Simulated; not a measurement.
# YbS (rocksalt): zero-pressure volume and bulk modulus with r²SCAN + D3(BJ)-ATM

What volume and stiffness does r²SCAN + D3(BJ)-ATM give for YbS (rocksalt)?

Method: DFT r²SCAN + D3(BJ)-ATM, scalar-relativistic, plane waves, PAW.

1 further run of the same task is left out (set aside as unsound or not needed).

**What was measured.**

A printed reference work, data compilation, original work of 1971 reports, for a bulk crystal of YbS: lattice constant a 5.692 Å.

How close the calculation comes is told below.

## (1) The system as given

Symmetry: Fm-3m, No. 225, cubic system. Conventional cell: a = 5.677 Å, b = 5.677 Å, c = 5.677 Å, α = 90.00°, β = 90.00°, γ = 90.00°. Yb (site symmetry m-3m) is surrounded by 6 S at 2.84 Å. S (site symmetry m-3m) has 6 Yb at 2.84 Å as nearest neighbours.

Structure file:

```
CELL_PARAMETERS angstrom
0.00000 2.83850 2.83850
2.83850 0.00000 2.83850
2.83850 2.83850 0.00000
ATOMIC_POSITIONS crystal
Yb 0.50000 0.50000 0.50000
S 0.00000 0.00000 0.00000
```

At PBE, an earlier run found -2.80 GPa for this cell of 22.870 Å³/atom (8×8×8 mesh), a metal on this mesh.

## (2) At the given cell

The input, input.yaml:

```yaml
crystal:
  lattice:
    - [0.0, 2.838498843, 2.838498843]
    - [2.838498843, 0.0, 2.838498843]
    - [2.838498843, 2.838498843, 0.0]
  atoms:
    - { symbol: Yb, position: [0.5, 0.5, 0.5] }
    - { symbol: S, position: [0.0, 0.0, 0.0] }
basis:
  ecutwfc: 500
  ecutrho_ratio: 4
kpoints:
  mp_grid: { grid: [8, 8, 8] }
hamiltonian:
  xc: r2scan
  dispersion: d3bjatm
scf:
  occupations: { method: gaussian, width: 0.05 }
output:
  forces: true
  stress: true
  eigenvalues: true
```

On the command line:

```console
$ dft run input.yaml --threads 4 --pin off --max-ram 6144MiB --backend cpu --events-out ev --progress --plain --runs-dir out
```

The program printed, shortened:

```text
Warning: RAYON_NUM_THREADS=4 ignored (pool sized by the plan → 4); use --threads N
[...]
Pseudopotentials: kind: paw
Pseudopotential: Yb, paw, valence charge 24, recommended cutoff 500 eV (meta_gga), Yb.paw
Pseudopotential: S, paw, valence charge 6, recommended cutoff 500 eV (meta_gga), S.paw
Functional definition: r2SCAN
[...]
Crystal: 2 atoms, lattice volume = 45.740 Å³
Basis set: ecut = 500 eV, 1211 PW (Γ), exchange–correlation on 120×120×120 points (64 copies of the dense FFT grid, shifted against one another)
Bands: 19, of which v1, the nominal top of the filled ones, is band 15 counted from 1 (14 counted from 0)
Symmetry: 48 space group operations
Space group: Fm-3m (ITA 225), of the structure as read, at distance tolerance 3.6e-5 Å
k-points: 29 of 512
[...]
SCF iter   1: F=—  HF=-14716.915212 eV  |F-HF|=—  |Δ(HF+E_count)|=         —  Δρ=3.32e-2  dr2=4.29e-1  dr2_τ=7.13e-3  ethr=1.77e-3  ⟨swp⟩=5.3  Hψ=2482  notcnv=0
[...]
SCF iter  11: F=-14716.852087 eV  HF=-14716.852087 eV  |F-HF|=3.29e-10  |Δ(HF+E_count)|=   2.75e-9  Δρ=1.24e-6  dr2=5.57e-10  dr2_τ=5.85e-11  ethr=3.33e-10  ⟨swp⟩=9.5  Hψ=3187  notcnv=0
[...]
SCF converged after 11 iterations
Free energy (F): -14716.852087 eV
[...]
E sigma→0 (E₀):  -14716.851334 eV
Entropy (-TS):   -0.001508 eV (-0.754 meV/atom)
Fermi energy:    12.111828 eV
[...]
--- Forces (eV/Å), atoms counted from 1 ---
  atom   1  Yb     0.00000000    -0.00000000     0.00000000
  atom   2  S     -0.00000000     0.00000000     0.00000000
[...]
--- Stress (GPa, compression-positive) ---
       -4.733826       0.000000       0.000000
       -0.000000      -4.733826      -0.000000
        0.000000      -0.000000      -4.733826
  P = ⅓ Tr σ = -4.7338 GPa (-47.338 kbar)
--- Band table (eV; the first three rows and the last of 29) ---
  k-point 0: bands = ["-41.0203", "-12.7699", "-12.7699", "-12.7699", "-2.8136", "8.9472", "8.9472", "8.9472", "11.8326", "11.9244", "11.9244", "11.9244", "12.1581", "12.1581", "12.1581", "13.5953", "13.9036", "13.9036", "13.9036", "14.8932", "14.8932", "20.6550", "26.0035"]
[...]
```

Run time: 1.5 s. Hardware: 4 threads of Arm Neoverse V2, shared host; peak memory 0.46 GiB.

This gives: volume 22.870 Å³/atom, pressure -4.73 GPa, metallic.

## (3) Stepping to 22.148 Å³/atom

Changes to input.yaml since step 2:

```diff
@@ -2,5 +2,5 @@
   lattice:
-    - [0.0, 2.838498843, 2.838498843]
-    - [2.838498843, 0.0, 2.838498843]
-    - [2.838498843, 2.838498843, 0.0]
+    - [0.0, 2.8083191899, 2.8083191899]
+    - [2.8083191899, 0.0, 2.8083191899]
+    - [2.8083191899, 2.8083191899, 0.0]
   atoms:
```

On the command line:

```console
$ dft run input.yaml --threads 4 --pin off --max-ram 6144MiB --backend cpu --events-out ev --progress --plain --runs-dir out
```

The program printed, shortened:

```text
Warning: RAYON_NUM_THREADS=4 ignored (pool sized by the plan → 4); use --threads N
[...]
[... 4 set-up lines as earlier in the session ...]
[...]
Crystal: 2 atoms, lattice volume = 44.296 Å³
Basis set: ecut = 500 eV, 1139 PW (Γ), exchange–correlation on 120×120×120 points (64 copies of the dense FFT grid, shifted against one another)
Bands: 19, of which v1, the nominal top of the filled ones, is band 15 counted from 1 (14 counted from 0)
[... 1 set-up line as earlier in the session ...]
Space group: Fm-3m (ITA 225), of the structure as read, at distance tolerance 3.5e-5 Å
k-points: 29 of 512
[...]
SCF iter   1: F=—  HF=-14716.945636 eV  |F-HF|=—  |Δ(HF+E_count)|=         —  Δρ=3.41e-2  dr2=4.38e-1  dr2_τ=8.07e-3  ethr=1.77e-3  ⟨swp⟩=5.3  Hψ=2668  notcnv=0
[...]
SCF iter  11: F=-14716.887312 eV  HF=-14716.887312 eV  |F-HF|=4.82e-9  |Δ(HF+E_count)|=   2.46e-8  Δρ=7.94e-6  dr2=2.09e-8  dr2_τ=3.30e-9  ethr=3.33e-10  ⟨swp⟩=3.9  Hψ=2623  notcnv=0
[...]
SCF converged after 11 iterations
Free energy (F): -14716.887312 eV
[...]
E sigma→0 (E₀):  -14716.886625 eV
Entropy (-TS):   -0.001374 eV (-0.687 meV/atom)
Fermi energy:    12.540143 eV
[...]
--- Forces (eV/Å), atoms counted from 1 ---
  atom   1  Yb     0.00000000    -0.00000000    -0.00000000
  atom   2  S     -0.00000000     0.00000000    -0.00000000
[...]
--- Stress (GPa, compression-positive) ---
       -3.031985       0.000000      -0.000000
        0.000000      -3.031985       0.000000
        0.000000      -0.000000      -3.031985
  P = ⅓ Tr σ = -3.0320 GPa (-30.320 kbar)
--- Band table (eV; the first three rows and the last of 29) ---
  k-point 0: bands = ["-40.5578", "-12.2955", "-12.2955", "-12.2955", "-2.4807", "9.3815", "9.3815", "9.3815", "12.2435", "12.3417", "12.3417", "12.3417", "12.5986", "12.5986", "12.5986", "14.2656", "14.3096", "14.3096", "14.3096"]
[...]
```

Wall time 1.3 s (4 threads of Arm Neoverse V2, shared host); peak memory 0.46 GiB.

This gives: volume 22.148 Å³/atom, pressure -3.03 GPa, metallic.

## (4) Stepping to 21.117 Å³/atom

Changes to input.yaml since step 3:

```diff
@@ -2,5 +2,5 @@
   lattice:
-    - [0.0, 2.8083191899, 2.8083191899]
-    - [2.8083191899, 0.0, 2.8083191899]
-    - [2.8083191899, 2.8083191899, 0.0]
+    - [0.0, 2.76402432, 2.76402432]
+    - [2.76402432, 0.0, 2.76402432]
+    - [2.76402432, 2.76402432, 0.0]
   atoms:
```

On the command line:

```console
$ dft run input.yaml --threads 4 --pin off --max-ram 6144MiB --backend cpu --events-out ev --progress --plain --runs-dir out
```

The program printed, shortened:

```text
Warning: RAYON_NUM_THREADS=4 ignored (pool sized by the plan → 4); use --threads N
[...]
[... 4 set-up lines as earlier in the session ...]
[...]
Crystal: 2 atoms, lattice volume = 42.233 Å³
Basis set: ecut = 500 eV, 1067 PW (Γ), exchange–correlation on 120×120×120 points (64 copies of the dense FFT grid, shifted against one another)
Bands: 19, of which v1, the nominal top of the filled ones, is band 15 counted from 1 (14 counted from 0)
[... 2 set-up lines as earlier in the session ...]
k-points: 29 of 512
[...]
SCF iter   1: F=—  HF=-14716.958070 eV  |F-HF|=—  |Δ(HF+E_count)|=         —  Δρ=3.52e-2  dr2=4.42e-1  dr2_τ=1.05e-2  ethr=1.77e-3  ⟨swp⟩=5.4  Hψ=2737  notcnv=0
[...]
SCF iter  10: F=-14716.907592 eV  HF=-14716.907592 eV  |F-HF|=4.42e-10  |Δ(HF+E_count)|=   1.22e-7  Δρ=8.52e-7  dr2=1.96e-10  dr2_τ=1.91e-10  ethr=3.33e-10  ⟨swp⟩=10.4  Hψ=3996  notcnv=0
[...]
SCF converged after 10 iterations
Free energy (F): -14716.907592 eV
[...]
E sigma→0 (E₀):  -14716.906973 eV
Entropy (-TS):   -0.001238 eV (-0.619 meV/atom)
Fermi energy:    13.203005 eV
[...]
--- Forces (eV/Å), atoms counted from 1 ---
  atom   1  Yb     0.00000000    -0.00000000    -0.00000000
  atom   2  S     -0.00000000     0.00000000    -0.00000000
[...]
--- Stress (GPa, compression-positive) ---
        0.014892      -0.000000      -0.000000
        0.000000       0.014892      -0.000000
        0.000000      -0.000000       0.014892
  P = ⅓ Tr σ = 0.0149 GPa (0.149 kbar)
--- Band table (eV; the first three rows and the last of 29) ---
  k-point 0: bands = ["-39.8477", "-11.5674", "-11.5674", "-11.5674", "-1.9652", "10.0537", "10.0537", "10.0537", "12.8748", "12.9834", "12.9834", "12.9834", "13.2802", "13.2802", "13.2802", "14.9326", "14.9326", "14.9326", "15.3081", "15.9833", "15.9833", "22.0235", "27.8626"]
[...]
```

Wall time 1.5 s (4 threads of Arm Neoverse V2, shared host); peak memory 0.46 GiB.

Read off: volume 21.117 Å³/atom, pressure 0.01 GPa, a metal on this mesh.

## (5) Volume × 0.98 of the new zero

Changes to input.yaml since step 4:

```diff
@@ -2,5 +2,5 @@
   lattice:
-    - [0.0, 2.76402432, 2.76402432]
-    - [2.76402432, 0.0, 2.76402432]
-    - [2.76402432, 2.76402432, 0.0]
+    - [0.0, 2.7454732623, 2.7454732623]
+    - [2.7454732623, 0.0, 2.7454732623]
+    - [2.7454732623, 2.7454732623, 0.0]
   atoms:
```

On the command line:

```console
$ dft run input.yaml --threads 4 --pin off --max-ram 6144MiB --backend cpu --events-out ev --progress --plain --runs-dir out
```

The program printed, shortened:

```text
Warning: RAYON_NUM_THREADS=4 ignored (pool sized by the plan → 4); use --threads N
[...]
[... 4 set-up lines as earlier in the session ...]
[...]
Crystal: 2 atoms, lattice volume = 41.389 Å³
Basis set: ecut = 500 eV, 1067 PW (Γ), exchange–correlation on 120×120×120 points (64 copies of the dense FFT grid, shifted against one another)
Bands: 19, of which v1, the nominal top of the filled ones, is band 15 counted from 1 (14 counted from 0)
[... 2 set-up lines as earlier in the session ...]
k-points: 29 of 512
[...]
SCF iter   1: F=—  HF=-14716.949645 eV  |F-HF|=—  |Δ(HF+E_count)|=         —  Δρ=3.60e-2  dr2=4.53e-1  dr2_τ=1.20e-2  ethr=1.77e-3  ⟨swp⟩=5.2  Hψ=2714  notcnv=0
[...]
SCF iter  10: F=-14716.903639 eV  HF=-14716.903639 eV  |F-HF|=5.58e-9  |Δ(HF+E_count)|=   3.22e-7  Δρ=4.26e-6  dr2=5.97e-9  dr2_τ=1.63e-9  ethr=3.33e-10  ⟨swp⟩=4.2  Hψ=2756  notcnv=0
[...]
SCF converged after 10 iterations
Free energy (F): -14716.903639 eV
[...]
E sigma→0 (E₀):  -14716.903042 eV
Entropy (-TS):   -0.001194 eV (-0.597 meV/atom)
Fermi energy:    13.492187 eV
[...]
--- Forces (eV/Å), atoms counted from 1 ---
  atom   1  Yb     0.00000000     0.00000000    -0.00000000
  atom   2  S     -0.00000000     0.00000000    -0.00000000
[...]
--- Stress (GPa, compression-positive) ---
        1.510396      -0.000000       0.000000
       -0.000000       1.510396       0.000000
        0.000000      -0.000000       1.510396
  P = ⅓ Tr σ = 1.5104 GPa (15.104 kbar)
--- Band table (eV; the first three rows and the last of 29) ---
  k-point 0: bands = ["-39.5390", "-11.2510", "-11.2510", "-11.2510", "-1.7391", "10.3479", "10.3479", "10.3479", "13.1492", "13.2625", "13.2625", "13.2625", "13.5783", "13.5783", "13.5783", "15.2035", "15.2035", "15.2035", "15.7664"]
[...]
```

Run time: 1.3 s. Hardware: 4 threads of Arm Neoverse V2, shared host; peak memory 0.45 GiB.

Read off: volume 20.694 Å³/atom, pressure 1.51 GPa, metallic.

## (6) Volume × 1.02 of the new zero

Changes to input.yaml since step 5:

```diff
@@ -2,5 +2,5 @@
   lattice:
-    - [0.0, 2.7454732623, 2.7454732623]
-    - [2.7454732623, 0.0, 2.7454732623]
-    - [2.7454732623, 2.7454732623, 0.0]
+    - [0.0, 2.7823296503, 2.7823296503]
+    - [2.7823296503, 0.0, 2.7823296503]
+    - [2.7823296503, 2.7823296503, 0.0]
   atoms:
```

On the command line:

```console
$ dft run input.yaml --threads 4 --pin off --max-ram 6144MiB --backend cpu --events-out ev --progress --plain --runs-dir out
```

The program printed, shortened:

```text
Warning: RAYON_NUM_THREADS=4 ignored (pool sized by the plan → 4); use --threads N
[...]
[... 4 set-up lines as earlier in the session ...]
[...]
Crystal: 2 atoms, lattice volume = 43.078 Å³
Basis set: ecut = 500 eV, 1067 PW (Γ), exchange–correlation on 120×120×120 points (64 copies of the dense FFT grid, shifted against one another)
Bands: 19, of which v1, the nominal top of the filled ones, is band 15 counted from 1 (14 counted from 0)
[... 2 set-up lines as earlier in the session ...]
k-points: 29 of 512
[...]
SCF iter   1: F=—  HF=-14716.958014 eV  |F-HF|=—  |Δ(HF+E_count)|=         —  Δρ=3.45e-2  dr2=4.34e-1  dr2_τ=9.35e-3  ethr=1.77e-3  ⟨swp⟩=5.3  Hψ=2719  notcnv=0
[...]
SCF iter  10: F=-14716.904069 eV  HF=-14716.904069 eV  |F-HF|=1.53e-8  |Δ(HF+E_count)|=   1.44e-7  Δρ=4.40e-6  dr2=8.23e-9  dr2_τ=2.84e-10  ethr=3.33e-10  ⟨swp⟩=10.1  Hψ=4037  notcnv=0
[...]
SCF converged after 10 iterations
Free energy (F): -14716.904069 eV
[...]
E sigma→0 (E₀):  -14716.903425 eV
Entropy (-TS):   -0.001287 eV (-0.643 meV/atom)
Fermi energy:    12.924344 eV
[...]
--- Forces (eV/Å), atoms counted from 1 ---
  atom   1  Yb     0.00000000     0.00000000     0.00000000
  atom   2  S     -0.00000000     0.00000000    -0.00000000
[...]
--- Stress (GPa, compression-positive) ---
       -1.328721      -0.000000       0.000000
        0.000000      -1.328721       0.000000
       -0.000000      -0.000000      -1.328721
  P = ⅓ Tr σ = -1.3287 GPa (-13.287 kbar)
--- Band table (eV; the first three rows and the last of 29) ---
  k-point 0: bands = ["-40.1457", "-11.8730", "-11.8730", "-11.8730", "-2.1823", "9.7708", "9.7708", "9.7708", "12.6098", "12.7140", "12.7140", "12.7140", "12.9934", "12.9934", "12.9934", "14.6711", "14.6711", "14.6711", "14.8686", "15.7064", "15.7064", "21.6760", "27.3888"]
[...]
```

It took 1.6 s on 4 threads of Arm Neoverse V2, shared host; peak memory 0.45 GiB.

Read off: volume 21.539 Å³/atom, pressure -1.33 GPa, a metal on this mesh.

## (7) Volume × 0.96 of the new zero

Changes to input.yaml since step 6:

```diff
@@ -2,5 +2,5 @@
   lattice:
-    - [0.0, 2.7823296503, 2.7823296503]
-    - [2.7823296503, 0.0, 2.7823296503]
-    - [2.7823296503, 2.7823296503, 0.0]
+    - [0.0, 2.7266680607, 2.7266680607]
+    - [2.7266680607, 0.0, 2.7266680607]
+    - [2.7266680607, 2.7266680607, 0.0]
   atoms:
```

On the command line:

```console
$ dft run input.yaml --threads 4 --pin off --max-ram 6144MiB --backend cpu --events-out ev --progress --plain --runs-dir out
```

The program printed, shortened:

```text
Warning: RAYON_NUM_THREADS=4 ignored (pool sized by the plan → 4); use --threads N
[...]
[... 4 set-up lines as earlier in the session ...]
[...]
Crystal: 2 atoms, lattice volume = 40.544 Å³
Basis set: ecut = 500 eV, 965 PW (Γ), exchange–correlation on 120×120×120 points (64 copies of the dense FFT grid, shifted against one another)
Bands: 19, of which v1, the nominal top of the filled ones, is band 15 counted from 1 (14 counted from 0)
[... 1 set-up line as earlier in the session ...]
Space group: Fm-3m (ITA 225), of the structure as read, at distance tolerance 3.4e-5 Å
k-points: 29 of 512
[...]
SCF iter   1: F=—  HF=-14716.932112 eV  |F-HF|=—  |Δ(HF+E_count)|=         —  Δρ=3.67e-2  dr2=4.61e-1  dr2_τ=1.38e-2  ethr=1.77e-3  ⟨swp⟩=5.1  Hψ=2652  notcnv=0
[...]
SCF iter  10: F=-14716.891373 eV  HF=-14716.891373 eV  |F-HF|=4.52e-9  |Δ(HF+E_count)|=   2.20e-7  Δρ=1.45e-6  dr2=7.90e-10  dr2_τ=3.64e-10  ethr=3.33e-10  ⟨swp⟩=3.7  Hψ=2533  notcnv=0
[...]
SCF converged after 10 iterations
Free energy (F): -14716.891373 eV
[...]
E sigma→0 (E₀):  -14716.890797 eV
Entropy (-TS):   -0.001153 eV (-0.576 meV/atom)
Fermi energy:    13.792906 eV
[...]
--- Forces (eV/Å), atoms counted from 1 ---
  atom   1  Yb     0.00000000    -0.00000000    -0.00000000
  atom   2  S     -0.00000000     0.00000000     0.00000000
[...]
--- Stress (GPa, compression-positive) ---
        3.173413       0.000000      -0.000000
        0.000000       3.173413       0.000000
        0.000000      -0.000000       3.173413
  P = ⅓ Tr σ = 3.1734 GPa (31.734 kbar)
--- Band table (eV; the first three rows and the last of 29) ---
  k-point 0: bands = ["-39.2189", "-10.9227", "-10.9227", "-10.9227", "-1.5033", "10.6541", "10.6541", "10.6541", "13.4339", "13.5523", "13.5523", "13.5523", "13.8888", "13.8888", "13.8888", "15.4846", "15.4846", "15.4846", "16.2448"]
[...]
```

It took 1.3 s on 4 threads of Arm Neoverse V2, shared host; peak memory 0.45 GiB.

Result: volume 20.272 Å³/atom, pressure 3.17 GPa, no gap.

## (8) Volume × 1.04 of the new zero

Changes to input.yaml since step 7:

```diff
@@ -2,5 +2,5 @@
   lattice:
-    - [0.0, 2.7266680607, 2.7266680607]
-    - [2.7266680607, 0.0, 2.7266680607]
-    - [2.7266680607, 2.7266680607, 0.0]
+    - [0.0, 2.8003972322, 2.8003972322]
+    - [2.8003972322, 0.0, 2.8003972322]
+    - [2.8003972322, 2.8003972322, 0.0]
   atoms:
```

On the command line:

```console
$ dft run input.yaml --threads 4 --pin off --max-ram 6144MiB --backend cpu --events-out ev --progress --plain --runs-dir out
```

The program printed, shortened:

```text
Warning: RAYON_NUM_THREADS=4 ignored (pool sized by the plan → 4); use --threads N
[...]
[... 4 set-up lines as earlier in the session ...]
[...]
Crystal: 2 atoms, lattice volume = 43.923 Å³
Basis set: ecut = 500 eV, 1139 PW (Γ), exchange–correlation on 120×120×120 points (64 copies of the dense FFT grid, shifted against one another)
Bands: 19, of which v1, the nominal top of the filled ones, is band 15 counted from 1 (14 counted from 0)
[... 2 set-up lines as earlier in the session ...]
k-points: 29 of 512
[...]
SCF iter   1: F=—  HF=-14716.950809 eV  |F-HF|=—  |Δ(HF+E_count)|=         —  Δρ=3.42e-2  dr2=4.37e-1  dr2_τ=8.41e-3  ethr=1.77e-3  ⟨swp⟩=5.4  Hψ=2691  notcnv=0
[...]
SCF iter  12: F=-14716.893810 eV  HF=-14716.893810 eV  |F-HF|=3.08e-8  |Δ(HF+E_count)|=   5.71e-8  Δρ=1.22e-5  dr2=5.22e-8  dr2_τ=9.03e-9  ethr=1.51e-10  ⟨swp⟩=2.8  Hψ=2193  notcnv=0
[...]
SCF converged after 12 iterations
Free energy (F): -14716.893810 eV
[...]
E sigma→0 (E₀):  -14716.893138 eV
Entropy (-TS):   -0.001344 eV (-0.672 meV/atom)
Fermi energy:    12.656044 eV
[...]
--- Forces (eV/Å), atoms counted from 1 ---
  atom   1  Yb     0.00000000    -0.00000000    -0.00000000
  atom   2  S     -0.00000000     0.00000000     0.00000000
[...]
--- Stress (GPa, compression-positive) ---
       -2.538259       0.000000       0.000000
       -0.000000      -2.538259       0.000000
        0.000000       0.000000      -2.538259
  P = ⅓ Tr σ = -2.5383 GPa (-25.383 kbar)
--- Band table (eV; the first three rows and the last of 29) ---
  k-point 0: bands = ["-40.4333", "-12.1679", "-12.1679", "-12.1679", "-2.3910", "9.4986", "9.4986", "9.4986", "12.3542", "12.4541", "12.4541", "12.4541", "12.7176", "12.7176", "12.7176", "14.4186", "14.4186", "14.4186", "14.4468"]
[...]
```

Run time: 1.5 s. Hardware: 4 threads of Arm Neoverse V2, shared host; peak memory 0.46 GiB.

Result: volume 21.961 Å³/atom, pressure -2.54 GPa, no gap.

## (9) Energy and pressure against volume

Energies have the smearing extrapolated to zero and count from the lowest point.

```csv
volume (Å³/atom),energy (meV/atom),pressure (GPa)
20.272,8.09,3.17
20.694,1.97,1.51
21.117,0.00,0.01
21.539,1.77,-1.33
21.961,6.92,-2.54
```

volume (Å³/atom), energy (meV/atom) and a bar:
```
    20.27        8.1 ##############################
    20.69        2.0 #######
    21.12        0.0 
    21.54        1.8 #######
    21.96        6.9 ##########################
```

## (10) Summary of results

| quantity | value |
| --- | --- |
| V0 | 21.120 Å³/atom |
| B0 | 71 GPa |
| gap on the mesh | none (metal) |
| dispersion energy | -166 meV/atom |
| time in all | 10 s |

In words: r²SCAN + D3(BJ)-ATM puts the minimum at 21.12 Å³/atom, -7.7 % from the cell given, which stood at -2.8 GPa under PBE, with a bulk modulus of 71 GPa. Against the measured lattice constant a of YbS, 5.692 Å (a printed reference work, data compilation, original work of 1971), the calculated 5.528 Å is off by -2.9 %. The calculation is for 0 K without zero-point motion. Spin polarisation wasn't allowed in this run. Without a U the filled Yb 4f bands lie too high, so the metal holds for this level alone. Spin–orbit coupling is left out, though the cell holds Yb; it splits the 4f levels.
